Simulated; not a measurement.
Level of theory: DFT, PBE+U (U_eff = 3 eV on Ti 3d), scalar-relativistic, collinear spin; plane waves to 420 eV with PAW datasets, 6×6×6 k-mesh, Gaussian smearing of 0.05 eV; PAW files: the program's generated set soft_2.

A crystal of composition XTiO3, relaxed at this level of theory, gives this pattern between 10° and 80°.

Cu Kα1 powder pattern (kinematic, no thermal factors).
```
2θ (°)  relative intensity
 22.24                  20
 31.65                 100
 39.03                  25
 45.37                  34
 51.09                  10
 56.38                  38
 66.11                  20
 70.69                   6
 75.16                  16
 79.52                   8
```

Q: Which lattice and cell does the pattern come from?

A: Cubic, space group Pm-3m (No. 221), a = 3.994 Å, b = 3.994 Å, c = 3.994 Å, α = 90.00°, β = 90.00°, γ = 90.00°. The line positions fix the lattice at most, not the space group, and lines under 1 % of the strongest aren't listed; this is the group of the computed cell.

The calculation on XTiO3, where X is one element, gave:

```json
{
  "Band gap": "zero (metallic)",
  "Density of states at the Fermi level": "0.24 states/(eV·atom)",
  "Magnetic state": "ferromagnetic (the only order tried)",
  "Site spin moments": "X 0.10; Ti 0.60 μB",
  "Spin moment of the cell": "0.98 μB",
  "Bader charges": "X 2.02; Ti 2.05; O -1.36 e",
  "f electrons (orthogonalised atomic orbitals)": "X 0.30"
}
```

The electronic state has lower symmetry than the lattice and leaves a non-hydrostatic stress of up to 2.3 GPa in this cell.

Sites: X on 1a, Ti on 1b, O on 3c.

Q: Which element is X?
A. Ba
B. La
C. Pr
D. Cs

A: B. X is La, so the compound is LaTiO3.

The start was a prototype's sites filled with these elements; the Crystallography Open Database holds the compound in this structure. The ideal cubic cell shuts out tilts of the octahedra, which such structures often take.

With a Hubbard U or exact exchange the result depends on the state in which the open shell ends, and a lower one can't be excluded. Scalar-relativistic only: spin–orbit splittings of the heavy atoms' levels are missing. The order of the orbitals lowers the symmetry, along an axis that is one of several equivalent ones. Site moments are of spin, integrated over atomic spheres. No antiparallel order was tried. The relaxed cell is 6 % larger in volume than the cell of this structure in the Crystallography Open Database (12.05 Å³/atom, 1954).

Run times: 8 of the runs behind this (inputs of 5 atoms) took 19 to 60 s of wall time each (median 27 s), on 4 threads of AMD EPYC (Zen 3). Launch command: `dft run input.yaml --threads 4 --pin off --max-ram 8192MiB --backend cpu --events-out ev --progress --plain --runs-dir out`. The hosts were shared with other jobs. The program was a development build.
